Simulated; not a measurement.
The cell was built from the rocksalt type and relaxed in the same program; it needn't be a known or the stable phase. The listed cell was then made from it by scaling, straining or moving an atom.

An input for SiRu: DFT, PBE, all-electron PAW with datasets made for the crystal, scalar-relativistic.

```yaml
crystal:
  lattice:
    - [0.0, 2.3934830427, 2.3934830427]
    - [2.3934830427, 0.0, 2.3934830427]
    - [2.3934830427, 2.3934830427, 0.0]
  atoms:
    - { symbol: Ru, position: [0.0, 0.0, 0.0] }
    - { symbol: Si, position: [0.5, 0.5, 0.5] }
kpoints:
  mp_grid: { grid: [12, 12, 12] }
scf:
  occupations: { method: fermi_dirac, width: 0.08 }
hamiltonian:
  xc: pbe
  pseudopotentials: { kind: all_electron, datasets: crystal }
output:
  forces: true
  stress: true
  eigenvalues: true
  efg: { contact_densities: true }
```

Set-up and iterations as logged by the program (the results part is left out, to be predicted):

```
hamiltonian.pseudopotentials.datasets: crystal makes datasets for this crystal and solves the spheres of its atoms anew in each pass: cutoff 280.0 eV, the density's 1400.0 eV; for an error of 0.50 meV an atom under PBE, 1.0 meV for the cell; an energy difference from a run of another recipe may be off by several times the error for the cell, under r2SCAN by more, where some 0.1 meV an atom stays at smaller errors; Si in spheres of 1.016 Å, 4 of its electrons in bands, 8 on its site; Ru in spheres of 1.376 Å, 8 of its electrons in bands, 8 on its site; only band paths and densities of states list, in semicore columns, the levels of the semicore shells that are solved separately: 2s of Si, 2p of Si, 4s of Ru, 4p of Ru
band count auto-derived: 11 (N_el = 12.0; filled up to band 6; 10 by the electrons, moments and atoms)
Engine: dft
Pseudopotentials: kind: all_electron
Pseudopotential: Ru, paw, valence charge 16, recommended cutoff 280 eV (normal), Koelling and Harmon's equation, gaussian nucleus
Pseudopotential: Si, paw, valence charge 12, recommended cutoff 280 eV (normal), Koelling and Harmon's equation, gaussian nucleus
Functional definition: PBE
  parameter kappa = 0.804
  parameter beta = 0.06672455060314922
  exchange = pbe_x(kappa = kappa, mu = beta*pi^2/3)
  correlation = pbe_c(beta = beta)
Crystal: 2 atoms, lattice volume = 27.423 Å³
Basis set: ecut = 280 eV, 283 PW (Γ), exchange–correlation on 48×48×48 points (8 copies of the dense FFT grid, shifted against one another)
Bands: 11, of which v1, the nominal top of the filled ones, is band 6 counted from 1 (5 counted from 0)
Symmetry: 48 space group operations
Space group: Fm-3m (ITA 225), of the structure as read, at distance tolerance 3.0e-5 Å
k-points: 72 of 1728
Non-local potential: Ru, projectors of the file, l = 0: 1, l = 1: 1, l = 2: 2
Non-local potential: Si, projectors of the file, l = 0: 1, l = 1: 1
PAW form: soft (Blöchl's): semilocal exchange-correlation on the pseudo side does not see the compensation charge
PAW one-centre angular grid: Ru, 590 points (default); XC on its mesh's 1879 points in the sphere
PAW one-centre angular grid: Si, 110 points (default); XC on its mesh's 1901 points in the sphere
Initial density: superposition of atomic densities (neutral atoms: chi_scale 0, normalization atom)
Initial wavefunctions: pseudopotential atomic-orbital guess
Functional: x = pbe(κ = 0.804, μ = 0.2195149727645171), c = pbe(β = 0.06672455060314922)
iter 1 solved again at ethr=1.60e-2 eV; its pass at ethr=1.00e-1 eV (dr2=1.92e0 eV) is discarded
SCF iter   1: F=—  HF=-131187.761569 eV  |F-HF|=—  |Δ(HF+E_count)|=         —  Δρ=8.58e-2  dr2=2.40e0  ethr=1.60e-2  ⟨swp⟩=2.3  Hψ=4852  notcnv=0
iter 2 solved again at ethr=5.26e-4 eV; its pass at ethr=1.60e-2 eV (dr2=6.31e-2 eV) is discarded
SCF iter   2: F=—  HF=-131187.335906 eV  |F-HF|=—  |Δ(HF+E_count)|=   4.26e-1  Δρ=1.65e-2  dr2=6.04e-2  ethr=5.26e-4  ⟨swp⟩=3.2  Hψ=3388  notcnv=0  defer=2
SCF iter   3: F=—  HF=-131187.331466 eV  |F-HF|=—  |Δ(HF+E_count)|=   4.44e-3  Δρ=4.31e-3  dr2=2.33e-3  ethr=5.03e-4  ⟨swp⟩=2.3  Hψ=1612  notcnv=0  defer=1
SCF iter   4: F=—  HF=-131187.344454 eV  |F-HF|=—  |Δ(HF+E_count)|=   1.30e-2  Δρ=7.86e-3  dr2=2.21e-2  ethr=1.95e-5  ⟨swp⟩=3.2  Hψ=2562  notcnv=0  defer=1
SCF iter   5: F=—  HF=-131187.342971 eV  |F-HF|=—  |Δ(HF+E_count)|=   1.48e-3  Δρ=2.61e-3  dr2=2.50e-3  ethr=1.95e-5  ⟨swp⟩=3.3  Hψ=2045  notcnv=0
SCF iter   6: F=—  HF=-131187.343143 eV  |F-HF|=—  |Δ(HF+E_count)|=   1.72e-4  Δρ=4.59e-4  dr2=8.02e-5  ethr=1.95e-5  ⟨swp⟩=2.0  Hψ=1933  notcnv=0
SCF iter   7: F=—  HF=-131187.343129 eV  |F-HF|=—  |Δ(HF+E_count)|=   1.36e-5  Δρ=7.86e-5  dr2=2.04e-6  ethr=6.68e-7  ⟨swp⟩=2.3  Hψ=1290  notcnv=0
SCF iter   8: F=-131187.343129 eV  HF=-131187.343129 eV  |F-HF|=1.64e-8  |Δ(HF+E_count)|=   6.16e-7  Δρ=8.38e-6  dr2=2.04e-8  ethr=1.70e-8  ⟨swp⟩=2.9  Hψ=1428  notcnv=0
```

(1) What pressure will this run report?

Results:

(1) 13.09 GPa (positive in compression).

The run behind this (2 atoms in its input) took 5.9 s of wall time on one thread (processor not recorded). The program was a development build.
